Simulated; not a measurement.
# Al started at a second open point in zincblende GaAs, 65 atoms, charge 0

All numbers come from an electronic-structure code (PAW, plane waves, no spin–orbit coupling) at the single k point (¼, ¼, ¼) without its symmetry partners. The atoms were relaxed with PBEsol in a fixed cell; other functionals are single points on those atoms unless said otherwise. The valence top and gap of the host come from its small cell on a dense mesh, with the band extrema sought between the mesh points, lined up by the mean potential, PBEsol gap 0.42 eV, r²SCAN gap 0.99 eV.

Cell: a = 11.320 Å, b = 11.320 Å, c = 11.320 Å, α = 90.00°, β = 90.00°, γ = 90.00°.

Nearest atoms after relaxation, from the placed atom (for vacancies from the middle of the vacant sites): Ga at 2.63 Å, Ga at 2.64 Å, Ga at 2.64 Å, Ga at 2.64 Å, As at 2.82 Å, As at 2.83 Å, As at 2.83 Å, As at 2.87 Å.

Chemical potentials μ are those of reference phases of the elements at zero temperature by the same functional (the usual solids, diamond for C, grey Sn, and the molecules H2, N2, O2, F2, Cl2, Br2 and S8).

```tsv
functional	E(defect) − E(host) − Σ nμ + q·E_VBM (eV)	monopole (eV)	alignment (eV)	formation energy at E_F = VBM (eV)	moment (μB)	wall time, shared host
PBEsol	2.98	0.00	0.00	2.98	0.8	12 s on NVIDIA GB300 (relaxation)
r²SCAN	3.95	0.00	0.00	3.95	1.0	16 s on NVIDIA GB300
```

r²SCAN one-electron levels near the gap (the ten most localised at most), from the host's valence top:

| level (eV) | spin | filling | atoms sharing it | element of the atom with most weight |
| --- | --- | --- | --- | --- |
| -0.29 | down | 1.00 | 53.3 | spread |
| -0.29 | down | 1.00 | 53.3 | spread |
| -0.29 | up | 1.00 | 53.4 | spread |
| -0.29 | up | 1.00 | 53.4 | spread |
| 0.59 | up | 1.00 | 14.5 | Al |
| 0.65 | down | 1.00 | 14.3 | Al |

The charge may sit partly in a band of the host, at the cell's one k point and not at the band edge; then the formation energy is too high and the charge correction doesn't apply as it stands.

All elements are taken at their own reference at once; growth conditions shift these energies, within the limits that competing phases set.

One k point and a cell of this size can leave errors of several tenths of an eV in such numbers.
